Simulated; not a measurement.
All numbers below come from DFT PBE, scalar-relativistic, plane waves, PAW. All cells share a 420 eV cutoff and Γ-centred k meshes spaced at most about 0.3 Å⁻¹ (about 0.25 or finer for metals, 2π included). No spin polarisation.

All energies are static (0 K, no zero-point motion).

**Question.** Which of these relaxed structures of Ti₂As₂Se is the lowest in energy?
A.

```cif
data_structure
_symmetry_space_group_name_H-M 'P3m1'
_symmetry_Int_Tables_number 156
_cell_length_a 3.5812
_cell_length_b 3.5812
_cell_length_c 9.2920
_cell_angle_alpha 90.000
_cell_angle_beta 90.000
_cell_angle_gamma 120.000
_cell_volume 103.20
loop_
_atom_site_label
_atom_site_type_symbol
_atom_site_symmetry_multiplicity
_atom_site_Wyckoff_symbol
_atom_site_fract_x
_atom_site_fract_y
_atom_site_fract_z
_atom_site_occupancy
Ti1 Ti 1 c 0.66667 0.33333 0.62805 1
Ti2 Ti 1 b 0.33333 0.66667 0.97345 1
As1 As 1 a 0.00000 0.00000 0.80256 1
As2 As 1 c 0.66667 0.33333 0.13283 1
Se1 Se 1 a 0.00000 0.00000 0.46311 1
```

B.

```cif
data_structure
_symmetry_space_group_name_H-M 'R-3m:H'
_symmetry_Int_Tables_number 166
_cell_length_a 3.5687
_cell_length_b 3.5687
_cell_length_c 26.8113
_cell_angle_alpha 90.000
_cell_angle_beta 90.000
_cell_angle_gamma 120.000
_cell_volume 295.71
loop_
_atom_site_label
_atom_site_type_symbol
_atom_site_symmetry_multiplicity
_atom_site_Wyckoff_symbol
_atom_site_fract_x
_atom_site_fract_y
_atom_site_fract_z
_atom_site_occupancy
Ti1 Ti 6 c 0.33333 0.66667 0.06332 1
As1 As 6 c 0.00000 0.00000 0.21493 1
Se1 Se 3 a 0.00000 0.00000 0.00000 1
```

C.

```cif
data_structure
_symmetry_space_group_name_H-M 'P4/mbm'
_symmetry_Int_Tables_number 127
_cell_length_a 7.0816
_cell_length_b 7.0816
_cell_length_c 3.4606
_cell_angle_alpha 90.000
_cell_angle_beta 90.000
_cell_angle_gamma 90.000
_cell_volume 173.55
loop_
_atom_site_label
_atom_site_type_symbol
_atom_site_symmetry_multiplicity
_atom_site_Wyckoff_symbol
_atom_site_fract_x
_atom_site_fract_y
_atom_site_fract_z
_atom_site_occupancy
Ti1 Ti 4 g 0.15663 0.65663 0.00000 1
As1 As 4 h 0.36420 0.86420 0.50000 1
Se1 Se 2 a 0.50000 0.50000 0.00000 1
```

**Answer.** C. The next of these, A, lies 50 meV/atom higher. Forms: C P4/mbm; A P3m1; B R-3m. Counting As or Se atoms around Ti (for each partner element, those within 1.25 times its shortest distance or 1.15 times the sum of covalent radii, where it is the nearest in units of that sum or under 1.3): C has Ti 8; A has Ti 6; B has Ti 6. All come from invented guesses.

Weakly bound directions are ill-defined at this level, which has no dispersion term (P3m1), and this can change margins and order among such cells. Cells relaxed within their symmetry can be saddle points. Some structure types and database cells were kept out of the candidates from the start, so a known form may be missing.
